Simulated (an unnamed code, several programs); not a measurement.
LiTlTe2, ordered on the zincblende lattice (R3m) with 8 atoms a cell, relaxed with PBE in the unnamed code (plane waves, PAW): space group R3m (No. 160), trigonal; a = 4.751 Å, c = 41.888 Å in the conventional setting, 34.11 Å³ an atom. Li is surrounded by 4 Te at 2.81–3.01 Å; Li is surrounded by 4 Te at 2.76–2.77 Å; Tl is surrounded by 4 Te at 2.86–3.06 Å; Tl is surrounded by 4 Te at 2.99–3.10 Å; Te is surrounded by 4 Li at 2.77–2.81 Å; Te is surrounded by 3 Li at 2.76 Å and 1 Tl at 2.86 Å; Te is surrounded by 4 Tl at 3.06–3.10 Å; Te is surrounded by 3 Tl at 2.99 Å and 1 Li at 3.01 Å. The cell was then scaled with its shape and fractional coordinates held, which makes it stiffer than a relaxed compression. Values at 0 K without nuclear motion; spin polarisation is off, and the phase may be a hypothetical one.

| V (Å³/atom) | E (meV/atom) |
| --- | --- |
| 32.066 | 10.99 |
| 33.089 | 2.61 |
| 34.112 | 0.00 |
| 36.159 | 8.46 |

Q: Pass a cubic E = c₀ + c₁u + c₂u² + c₃u³, with u = V − 33.856 Å³, through these points.

A: c₀ = 0.16, c₁ = -1.244, c₂ = 2.431, c₃ = -0.1416 (meV and Å³).

Q: Where is the minimum, and what bulk modulus follows?

A: dE/du = 0 at u = +0.262, so V₀ = 34.12 Å³. B = V₀ d²E/dV² = 34.12 × (2c₂ + 6c₃u) = 34.12 × 4.639 = 158 meV/Å³, and 1 meV/Å³ is 0.16022 GPa: 25 GPa. A third-order Birch-Murnaghan fit to all five points gives 34.12 Å³ and 25 GPa.

Q: Predict the energy and the pressure at the withheld volume, 35.136 Å³.

A: With u = +1.280: E ≈ 2.25 meV and P = −dE/dV ≈ -0.69 GPa. The run gives 2.21 meV and, from its stress, -0.68 GPa.

Run times: 5 of the runs behind this (PBE single point; inputs of 8 atoms) took 23 to 27 s of wall time each (median 25 s), on 2 threads of Arm Neoverse V1. Launch command: `dft run input.yaml --threads 2 --pin off --max-ram 3686MiB --backend cpu --events-out ev --progress --plain --runs-dir out`. The hosts were shared, and the unnamed code was a development build.
